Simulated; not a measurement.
Electric field gradients in GeS2 at a changed volume

The cell is a structure deposited in the COD, relaxed with PBE at fixed cell and then changed (volume scaled by 0.96, ions relaxed).

```
Ge S
1.0
     0.00000   11.01904    3.38364
     5.75121    0.00000    3.38364
     5.75121   11.01904    0.00000
Ge S
6 12
Cartesian
  0.0000 0.0000 0.0509
  2.8756 5.5095 1.7427
  7.1364 3.0842 3.2908
  4.3660 18.9538 3.2908
  7.2416 8.5938 4.9826
  4.2608 13.4443 4.9826
  6.2778 12.6966 1.4307
  5.2246 9.3415 1.4307
  2.3490 7.1871 3.1226
  3.4022 3.8320 3.1226
  7.6601 10.6505 5.7007
  3.8423 11.3876 5.7007
  6.7179 5.1409 4.0088
  4.7845 16.8971 4.0088
  6.4104 13.8321 4.5892
  5.0920 8.2059 4.5892
  7.9676 8.3226 2.8974
  3.5348 13.7155 2.8974
```

Atom numbers follow the list; atoms alike are taken as one site, whose name carries the number of the first.

The numbers come from a DFT calculation (PBE, plane waves and PAW, scalar-relativistic, 420 eV cutoff, Γ-centred 6×6×6 k-points, Fermi–Dirac smearing 0.02 eV).

C_Q = eQV_zz/h, which is 24.18 MHz for Q = 1 b and V_zz = 10²¹ V/m²; η = (V_xx − V_yy)/V_zz. Directions are in the Cartesian axes of the cell vectors above, for the atom listed; none is given where the gradient is under 0.02 or η is above 0.95.

| site | first atom | first shell | V_zz (10²¹ V/m²) | η | direction of V_zz (x, y, z) |
| --- | --- | --- | --- | --- | --- |
| Ge1 | 1 | 4 S at 2.24 Å | -2.16 | 0.06 | 1.00 -0.03 0.00 |
| Ge3 | 3 | 4 S at 2.22–2.24 Å | -1.86 | 0.17 | -0.37 0.74 0.55 |
| S7 | 7 | 2 Ge at 2.24 Å, angle 98° | -18.66 | 0.37 | 0.91 -0.40 0.11 |
| S11 | 11 | 2 Ge at 2.22–2.24 Å, angle 99° | -20.2 | 0.39 | 0.38 -0.35 0.86 |
| S15 | 15 | 2 Ge at 2.22 Å, angle 100° | -19.01 | 0.32 | -0.22 0.98 -0.05 |

At S7, S11 and S15 V_zz stands upright on the plane of its two bonds (within 3°) in each case.

The database positions were far from equilibrium, so the relaxed structure may not be the compound's real one.

The run behind this (18 atoms in its input) needed 2.8 min (wall time) on 4 threads of Intel Xeon Platinum 8488C (Sapphire Rapids), with a peak memory of 2.5 GiB. The command was `dft run input.yaml --threads 4 --pin off --max-ram 8192MiB --backend cpu --events-out ev --progress --plain --runs-dir out`. The host was shared with other jobs. The program was a development build.
